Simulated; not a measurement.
Method: DFT PBE, scalar-relativistic, plane waves, PAW. All cells share a 420 eV cutoff and Γ-centred k meshes spaced at most about 0.3 Å⁻¹ (about 0.25 or finer for metals, 2π included). Spin is collinear.

These are static total energies at zero pressure.

Two relaxed structures of Ga3P2N:

A. (parallel moments up to 2.3 μB)

```cif
data_structure
_symmetry_space_group_name_H-M 'P6/mmm'
_symmetry_Int_Tables_number 191
_cell_length_a 6.3602
_cell_length_b 6.3602
_cell_length_c 3.4798
_cell_angle_alpha 90.000
_cell_angle_beta 90.000
_cell_angle_gamma 120.000
_cell_volume 121.90
loop_
_atom_site_label
_atom_site_type_symbol
_atom_site_symmetry_multiplicity
_atom_site_Wyckoff_symbol
_atom_site_fract_x
_atom_site_fract_y
_atom_site_fract_z
_atom_site_occupancy
Ga1 Ga 3 f 0.50000 0.00000 0.00000 1
P1 P 2 d 0.66667 0.33333 0.50000 1
N1 N 1 b 0.00000 0.00000 0.50000 1
```

B. (parallel moments up to 1.8 μB)

```cif
data_structure
_symmetry_space_group_name_H-M 'P6/mmm'
_symmetry_Int_Tables_number 191
_cell_length_a 6.1768
_cell_length_b 6.1768
_cell_length_c 3.5186
_cell_angle_alpha 90.000
_cell_angle_beta 90.000
_cell_angle_gamma 120.000
_cell_volume 116.26
loop_
_atom_site_label
_atom_site_type_symbol
_atom_site_symmetry_multiplicity
_atom_site_Wyckoff_symbol
_atom_site_fract_x
_atom_site_fract_y
_atom_site_fract_z
_atom_site_occupancy
Ga1 Ga 3 g 0.50000 0.50000 0.50000 1
P1 P 2 c 0.66667 0.33333 0.00000 1
N1 N 1 b 0.00000 0.00000 0.50000 1
```

Question: Which form is favoured at zero pressure, and by what margin per atom?

Answer: B is lower, by 82 meV/atom. A has space group P6/mmm (No. 191), 20.3 Å³/atom and no gap on its mesh; B has space group P6/mmm (No. 191), 19.4 Å³/atom and no gap. Counting N or P atoms around Ga (for each partner element, those within 1.25 times its shortest distance or 1.15 times the sum of covalent radii, where it is the nearest in units of that sum or under 1.3), A and B both have Ga 4. The denser one is the lower, and pressure would at first widen the difference. Even the lower one lies +0.85 eV/atom against the reference forms of the elements (uncorrected), so neither is stable at this level. Both come from invented guesses. The lowest form computed isn't among them: it has P and N ordered on rock salt sites, space group P-3m1 (No. 164), 14.6 Å³/atom and lies 0.68 eV/atom below the best shown.

The zero gap of P6/mmm at 20.3 Å³/atom, P6/mmm at 19.4 Å³/atom may come from the functional, which often closes small gaps. Another magnetic order may lie lower. Cells relaxed within their symmetry can be saddle points. Some types were kept out of the candidates beforehand, so the set may lack a known form.
